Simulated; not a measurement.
## Equation of state of lithium, 9R

Computed with DFT, PBE, plane waves (420 eV) with PAW, scalar-relativistic.

The cell is scaled uniformly from the relaxed one, with fractional coordinates and shape fixed. Energies are extrapolated to zero smearing, pressures are those at the given smearing. Magnetic state: spin not included.

```tsv
V (Å³/atom)	E − E₀ (meV/atom)	P (GPa)
17.804	14.8	2.19
18.613	6.1	1.33
19.422	1.4	0.61
20.232	0.0	0.00
21.041	1.4	-0.50
21.850	5.2	-0.93
22.660	10.9	-1.29
```

Task: Fit a third-order Birch-Murnaghan equation.

Result: V₀ = 20.21 Å³/atom, B₀ = 13.9 GPa, B₀′ = 3.3.

Cost: 7 timed runs behind this (PBE equation of state; inputs of 3 atoms) took 26 to 36 s of wall time each (median 32 s), on one thread (processor not recorded). The program was a development build.
